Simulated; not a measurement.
A trial form of SmHf₂H

The calculation used DFT PBE, scalar-relativistic, plane waves, PAW, and for the lanthanide a 4f-in-core norm-conserving potential. Cutoff 690 eV, Gaussian smearing, Γ-centred meshes. Cell and atoms relax first on a coarse mesh, the cell is then made exact in the group found at 0.06 to 0.08 Å, and last on a converged mesh; the steps can't lower the symmetry of their start. No spin polarisation.

The cell of SmHf₂H is invented: species swapped into a database cell of TlSbSe2 (Amm2, No. 38), with Sm on the Tl sites, H on the Sb sites and Hf on the Se sites. Its size is a rough estimate.

```xyz
4
Lattice="3.5677 0.0000 0.0000 0.0000 1.7798 6.2028 0.0000 -1.7798 6.2028" Properties=species:S:1:pos:R:3 pbc="T T T"
Sm    0.0000    0.0000   11.2147
Hf    0.0000    0.0000    7.6787
Hf    1.7839    0.0000    4.0422
H     1.7839    0.0000    1.8755
```

Formation energies are uncorrected and refer to the elements' standard structures at the same level (H₂ as a molecule).

Question: Where does the relaxation end?

Answer: The symmetry stays Amm2 (No. 38). The volume per atom grows by 1.4 %, from 19.7 to 20.0 Å³. The shortest distance goes from 2.17 Å (Hf–H) to 2.10 Å (Hf–H). The end is written in a standard setting, so origin, axes and order of atoms can differ from the start's. Conventional cell: a = 3.191 Å, b = 3.162 Å, c = 15.835 Å. Around Sm lie 4 Sm at 3.16–3.19 Å, 6 Hf at 3.39–3.54 Å and 2 H at 3.65 Å; Hf on its first site is surrounded by 4 H at 2.25 Å, 8 Hf at 3.15–3.19 Å and 2 Sm at 3.54 Å; Hf on its second site is surrounded by 1 H at 2.10 Å, 8 Hf at 3.15–3.19 Å and 4 Sm at 3.39 Å; H has 1 Hf at 2.10 Å, 4 Hf at 2.25 Å, 4 H at 3.16–3.19 Å and 2 Sm at 3.65 Å.

```
Sm Hf H
1.0
     3.19094    0.00000    0.00000
     0.00000    1.58123    7.91749
     0.00000   -1.58123    7.91749
Sm Hf H
1 2 1
Direct
  0.00000 0.06164 0.06164
  0.00000 0.36143 0.36143
  0.50000 0.72229 0.72229
  0.50000 0.85464 0.85464
```

Question: How does it come out in energy, and is it a metal?

Answer: The energy over the elements is +0.03 eV/atom and the gap on the 12×12×12 mesh of the 4-atom cell is 0 eV (a metal).

The separate elements lie lower, so it is unstable against them.

The last run used Gaussian smearing of 0.10 eV. For metals, differences of a few meV/atom aren't resolved. Spin–orbit coupling, which can matter for Hf, is left out. With hydrogen, zero-point motion can shift formation energies by some tens of meV/atom. A structure relaxed within its symmetry needn't be a true minimum.

The lanthanide is trivalent by construction, without f bands, f moments or other valences. The reference runs of the other elements, and any phases without the lanthanide, used 420 eV, which shifts energies against them by under 10 meV/atom. The lanthanide's reference is the lowest of its hcp, dhcp and fcc cells.

Cost: of two of the runs behind this (inputs of 4 atoms; 1 unconverged or failed), the shorter lasted 5.5 min of wall time and the longer 10 min, on 1 to 4 threads of Arm Neoverse V2. Launch command of the longer: `dft run input.yaml --threads 1 --pin off --max-ram 2816MiB --backend cpu --events-out ev --progress --plain --runs-dir out`. The hosts were shared, so the times are rough. The program was a development build.
